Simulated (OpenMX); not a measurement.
Crystal: GePd.

```xyz
2
Lattice="3.1717 0.0000 0.0000 0.0000 3.1717 0.0000 0.0000 0.0000 3.1717" Properties=species:S:1:pos:R:3 pbc="T T T"
Ge    0.0000    0.0000    0.0000
Pd    1.5858    1.5858    1.5858
```

The cell was built by a generator and needn't be a form met in nature.

Base run:

```yaml
Program: OpenMX 3.8.5
Functional: PBE
Potentials_or_basis: OpenMX 2013 PBE set, Ge7.0-s3p2d2, Pd7.0-s3p2d2, grid cutoff 400 Ry
k_mesh: 7 × 7 × 7
Occupations: fermi-dirac, width 0.05 eV
Spin: no spin polarisation
```

Its results: band gap on the k mesh none (metal or under the smearing width); pressure 2.8 GPa.

The run is repeated on the same cell with these changes: dispersion from none to D4. What comes out?

Band gap on the k mesh none (metal or under the smearing width); pressure -1.4 GPa.

Dispersion adds attraction, which lowers the pressure at fixed volume and, as a term added to the energy, leaves the levels alone.

Caveats: the basis of atomic orbitals isn't converged, which shifts pressures, moduli and gaps; pairwise dispersion overbinds metals, which lowers pressure and volume (some runs).

Not every run made on this cell is shown here.

Wall-clock times with 2 atoms in the input: PBE single point, 2.7 min; PBE+D4 single point, 2.7 min. They ran on one thread of Intel Xeon 6975P-C (Granite Rapids). The times give a sense of scale, and aren't a controlled comparison. The hosts were shared with other jobs.
